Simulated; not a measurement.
# LuRu2Si2 (ThCr2Si2 type): a single-point run

The task is a single-point run on LuRu2Si2 (ThCr2Si2 type). The structure is shown as the input types it.

Computed with an electronic-structure code (DFT PBE, spin-orbit coupling, plane waves, PAW, unless a step's input says otherwise).

**1. Starting point**

Symmetry: I4/mmm, No. 139, tetragonal system. The conventional cell has a = 4.155 Å, b = 4.155 Å, c = 9.481 Å, α = 90.00°, β = 90.00°, γ = 90.00°. Lu (site symmetry 4/mmm) has 8 Ru at 3.15 Å and 10 Si at 3.18 to 3.51 Å as nearest neighbours. Around Ru (site symmetry -4m2) lie 4 Si at 2.37 Å. Si (site symmetry 4mm) has 4 Ru at 2.37 Å and 1 Si at 2.46 Å and 4 Lu at 3.18 Å as nearest neighbours.

Coordinates:

```cif
data_structure
_symmetry_space_group_name_H-M 'I4/mmm'
_symmetry_Int_Tables_number 139
_cell_length_a 4.1548
_cell_length_b 4.1548
_cell_length_c 9.4814
_cell_angle_alpha 90.000
_cell_angle_beta 90.000
_cell_angle_gamma 90.000
_cell_volume 163.67
loop_
_atom_site_label
_atom_site_type_symbol
_atom_site_symmetry_multiplicity
_atom_site_Wyckoff_symbol
_atom_site_fract_x
_atom_site_fract_y
_atom_site_fract_z
_atom_site_occupancy
Lu1 Lu 2 a 0.00000 0.00000 0.00000 1
Ru1 Ru 4 d 0.00000 0.50000 0.25000 1
Si1 Si 4 e 0.00000 0.00000 0.37035 1
```

**2. The run**

File input.yaml:

```yaml
crystal:
  lattice:
    - [-2.0773857672, 2.0773857672, 4.7406871573]
    - [2.0773857672, -2.0773857672, 4.7406871573]
    - [2.0773857672, 2.0773857672, -4.7406871573]
  atoms:
    - { symbol: Lu, position: [0.0, 0.0, 0.0] }
    - { symbol: Ru, position: [0.75, 0.25, 0.5] }
    - { symbol: Ru, position: [0.25, 0.75, 0.5] }
    - { symbol: Si, position: [0.3703526904, 0.3703526904, 0.0] }
    - { symbol: Si, position: [0.6296473096, 0.6296473096, 0.0] }
basis:
  ecutwfc: 420
  ecutrho_ratio: 4
kpoints:
  mp_grid: { grid: [1, 1, 1] }
hamiltonian:
  xc: pbe
scf:
  occupations: { method: gaussian, width: 0.05 }
  max_iter: 80
output:
  forces: true
  stress: true
magnetization:
  noncollinear: true
  spin_orbit: true
```

The run is started by

```
> dft run input.yaml --threads 4 --pin off --max-ram 8192MiB --backend cpu --events-out ev --progress --plain --runs-dir out
```

Q: Will this input give a usable result? If not, why, and what should change?

The program finished normally. It gives a pressure of 20 GPa, which is large; a structure far from rest gives such values too, whatever the setting.

The suspect setting: kpoints.mp_grid.grid is [1, 1, 1]. Band dispersion is ignored when only one k-point is used.

The test: set kpoints.mp_grid.grid to [10, 10, 10].

Run times: of two timed runs behind this (inputs of 5 atoms), the shorter needed 1.3 s of wall time and the longer 5.8 min, on 4 threads of Arm Neoverse V2. The hosts were shared with other jobs. The program was a development build.
